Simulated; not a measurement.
A free-standing 1T monolayer of SnSe2 was put through the program (plane waves). It starts from the PBE minimum.

Starting structure:
```cif
data_structure
_symmetry_space_group_name_H-M 'P 1'
_symmetry_Int_Tables_number 1
_cell_length_a 3.8662
_cell_length_b 3.8662
_cell_length_c 30.0650
_cell_angle_alpha 90.000
_cell_angle_beta 90.000
_cell_angle_gamma 120.000
_cell_volume 389.19
loop_
_atom_site_label
_atom_site_type_symbol
_atom_site_fract_x
_atom_site_fract_y
_atom_site_fract_z
_atom_site_occupancy
Sn1 Sn 0.00000 0.00000 0.29935 1
Se1 Se 0.33333 0.66667 0.35244 1
Se2 Se 0.66667 0.33333 0.24626 1
```
Periodic in the plane only; c spans the vacuum.

The log, with set-up remarks and timings taken out:
```
Pseudopotential: Sn, paw, valence charge 14, recommended cutoff 500 eV
Pseudopotential: Se, paw, valence charge 16, recommended cutoff 500 eV
Crystal: 3 atoms, lattice volume = 389.194 Å³
Basis set: ecut = 500 eV, 9835 PW (Γ)
Bands: 28, of which v1, the nominal top of the filled ones, is band 23 counted from 1 (22 counted from 0)
Symmetry: 12 space group operations
Space group: P-3m1 (ITA 164)
k-points: 19 of 144
preconditioner: auto → Resta (q_TF=auto, 1.911 Å⁻¹)  ε∞=1.5  [insulator: Δε(μ)=1.106 eV  σ=0.020 eV  ℏωp=7.5 eV]
relax step 1: F+E_penalty+E_count = -16996.10414389 eV  max|allowed force component| = 3.130e-1 eV/Å  Δτ_max = 0.0000 Å  P = -1.119 N/m  Ω = 389.194 Å³
relax step 2: F+E_penalty+E_count = -16996.06983562 eV  max|allowed force component| = 7.040e-1 eV/Å  Δτ_max = 0.0965 Å  P = +0.786 N/m  Ω = 386.848 Å³  (rejected)
relax step 3: F+E_penalty+E_count = -16996.11831037 eV  max|allowed force component| = 1.564e-2 eV/Å  Δτ_max = 0.0239 Å  P = -0.228 N/m  Ω = 384.830 Å³
relax step 4: F+E_penalty+E_count = -16996.11873648 eV  max|allowed force component| = 6.038e-3 eV/Å  Δτ_max = 0.0005 Å  P = -0.011 N/m  Ω = 383.154 Å³
relax step 5: F+E_penalty+E_count = -16996.11874540 eV  max|allowed force component| = 4.224e-4 eV/Å  Δτ_max = 0.0009 Å  P = -0.001 N/m  Ω = 382.972 Å³
relax step 6: F+E_penalty+E_count = -16996.11870117 eV  max|allowed force component| = 4.070e-4 eV/Å  Δτ_max = 0.0000 Å  P = -0.002 N/m  Ω = 382.972 Å³  (SCF on a basis re-selected at this cell)
SCF converged after 6 iterations
Free energy (F): -16996.118701 eV
Fermi energy:    -5.793269 eV
--- 2D stress c σ (N/m, compression-positive) ---
       -0.001584       0.000000       0.000000
        0.000000      -0.001584       0.000000
        0.000000       0.000000       0.000000
  P = ½ c Tr σ = -0.0016 N/m
--- Relaxed structure (5 steps of the walk, 4 accepted, 1 SCFs on fresh bases) ---
  F+E_penalty+E_count = -16996.11870117 eV   max|allowed force component| = 4.070e-4 eV/Å
  cell:  # Å, volume = 382.9718 Å³
    - [3.835193, 0.000000, 0.000000]
    - [-1.917597, 3.321375, 0.000000]
    - [0.000000, 0.000000, 30.065027]
  atoms:
    - { symbol: Sn, position: [0.000000, 0.000000, 0.299351] }
    - { symbol: Se, position: [0.333333, 0.666667, 0.351692] }
    - { symbol: Se, position: [0.666667, 0.333333, 0.247010] }
```

Q: Which of these blocks stood in the input: relax, gw, phonons, dielectric, magnetization (spin_orbit)?

A: relax. The relax steps with a changing cell volume need the relax block with cell.

Q: Which k mesh was typed?

A: 12×12×1, Γ-centred.

Q: How were the bands filled?

A: With smearing of width σ = 0.02 eV (Fermi-Dirac in this run).

Q: Which functional?

A: r2SCAN. The cutoff of 500 eV is the one that these potentials recommend for a meta-GGA. The lines shown narrow the functional down without fixing it; this is the one that was run.

It took 46 s on 1 × NVIDIA H100 80GB HBM3 with 2 threads of AMD EPYC 7R13 Processor (Zen 3), on a shared host, load about 1.4 per core; peak host memory 1.3 GiB.

Simulation only: spin-unpolarised, and no claim that this is the phase found in nature.
